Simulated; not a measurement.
Theory: DFT PBE, scalar-relativistic, plane waves, PAW. Settings: cutoff 420 eV, Γ-centred meshes spaced at most about 0.3 Å⁻¹ (2π included), Gaussian smearing. No spin polarisation.

All energies are static (0 K, no zero-point motion).

Two forms of ZnCd₂Se₃ were relaxed alike.

A.

Space group P3m1 (No. 156). a = 4.262 Å, b = 4.262 Å, c = 21.100 Å, α = 90.00°, β = 90.00°, γ = 120.00°
```
atom  site  symmetry       x       y       z
  Zn    1a       3m.  0.0000  0.0000  0.9928
  Zn    1c       3m.  0.6667  0.3333  0.8401
  Cd    1a       3m.  0.0000  0.0000  0.3309
  Cd    1a       3m.  0.0000  0.0000  0.6781
  Cd    1c       3m.  0.6667  0.3333  0.1573
  Cd    1c       3m.  0.6667  0.3333  0.5043
  Se    1a       3m.  0.0000  0.0000  0.1106
  Se    1a       3m.  0.0000  0.0000  0.4575
  Se    1a       3m.  0.0000  0.0000  0.8051
  Se    1c       3m.  0.6667  0.3333  0.2840
  Se    1c       3m.  0.6667  0.3333  0.6309
  Se    1c       3m.  0.6667  0.3333  0.9582
```

B.

Space group P3m1 (No. 156). a = 4.262 Å, b = 4.262 Å, c = 21.088 Å, α = 90.00°, β = 90.00°, γ = 120.00°
| atom | site | symmetry | x | y | z |
| --- | --- | --- | --- | --- | --- |
| Zn | 1a | 3m. | 0.0000 | 0.0000 | 0.5048 |
| Zn | 1a | 3m. | 0.0000 | 0.0000 | 0.8312 |
| Cd | 1c | 3m. | 0.6667 | 0.3333 | 0.9957 |
| Cd | 1c | 3m. | 0.6667 | 0.3333 | 0.3431 |
| Cd | 1c | 3m. | 0.6667 | 0.3333 | 0.6695 |
| Cd | 1a | 3m. | 0.0000 | 0.0000 | 0.1693 |
| Se | 1c | 3m. | 0.6667 | 0.3333 | 0.1223 |
| Se | 1c | 3m. | 0.6667 | 0.3333 | 0.4701 |
| Se | 1c | 3m. | 0.6667 | 0.3333 | 0.7965 |
| Se | 1a | 3m. | 0.0000 | 0.0000 | 0.2959 |
| Se | 1a | 3m. | 0.0000 | 0.0000 | 0.6226 |
| Se | 1a | 3m. | 0.0000 | 0.0000 | 0.9490 |

Task: Which arrangement of the elements on these sites is preferred, and by what margin?

Result: They are level within the accuracy (under 1 meV/atom apart). The two share one framework of sites and differ in which element sits where. A has Zn and Cd ordered on wurtzite sites, space group P3m1 (No. 156), 27.7 Å³/atom and a gap of 0.58 eV on its mesh; B has Zn and Cd ordered on wurtzite sites, space group P3m1 (No. 156), 27.6 Å³/atom and a gap of 0.57 eV. Counting Se atoms around Cd and Zn (those within 1.25 times the shortest such distance or 1.15 times the sum of covalent radii, 1.27 where that leaves under three), A and B both have Zn 4, Cd 4. In A, Zn on its first site has 4 Se at 2.49–2.57 Å; Cd on its first site has 4 Se at 2.65–2.67 Å; around Se on its first site lie 1 Zn at 2.49 Å and 3 Cd at 2.65 Å; 9 more sites not described. In B, around Zn on its first site lie 4 Se at 2.48–2.57 Å; around Cd on its first site lie 4 Se at 2.65–2.67 Å; Se on its first site is surrounded by 4 Cd at 2.65–2.67 Å; 9 more sites not described. Both come from invented guesses. The lowest form computed isn't among them: it has Zn and Cd ordered on zinc blende sites, space group I-4m2 (No. 119), 27.6 Å³/atom and lies 12 meV/atom below the best shown.

Kohn–Sham gaps at this level usually fall short of measured ones.
